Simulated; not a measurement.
The calculation used DFT PBE, scalar-relativistic, plane waves, PAW. Several structures of Be₂P were relaxed, and the powder pattern of one of them was computed from 10° to 70° in 2θ (λ = 1.5406 Å; lines under 1 % are left out).

Cu Kα1 powder pattern (kinematic, no thermal factors).
```
2θ (°)  relative intensity
 24.58                  76
 30.00                  40
 34.84                  53
 43.10                  51
 43.88                 100
 50.39                   4
 53.54                  33
 57.34                  12
 60.86                  23
 65.60                  15
 66.65                  15
 69.33                   6
```

Task: Which structure gives it?
A. Space group I4/mmm (No. 139), tetragonal, a = 3.173 Å, c = 6.280 Å. Around Be lie 1 Be at 2.05 Å, 1 P at 2.12 Å, 4 P at 2.47 Å and 4 Be at 2.50 Å; around P lie 2 Be at 2.12 Å and 8 Be at 2.47 Å.
B. Space group P-6m2 (No. 187), hexagonal, a = 3.402 Å, c = 4.221 Å. Be has 1 Be at 1.98 Å, 3 P at 2.20 Å and 1 Be at 2.24 Å; around P lie 6 Be at 2.20 Å.
C. Space group P-3m1 (No. 164), trigonal, a = 3.418 Å, c = 3.660 Å. Be is surrounded by 3 P at 2.19 Å and 6 Be at 2.66–2.73 Å; P is surrounded by 6 Be at 2.19 Å.
D. Space group I4_1/amd (No. 141), tetragonal, a = 3.042 Å, c = 14.477 Å. Around Be lie 1 Be at 2.02 Å, 2 Be at 2.20 Å, 4 P at 2.38 Å and 2 P at 3.02 Å; P is surrounded by 8 Be at 2.38 Å, 4 Be at 3.02 Å and 4 P at 3.04 Å.

Result: D. Its strongest line, at 2θ = 43.88°, has d = λ/(2 sin θ) = 2.062 Å and is the (1 1 2) reflection of the conventional I4_1/amd cell with a = 3.042 Å, c = 14.477 Å. The others have their strongest lines at 31.6° (A); 37.2° (B); 39.1° (C).

The cells needn't be stable.
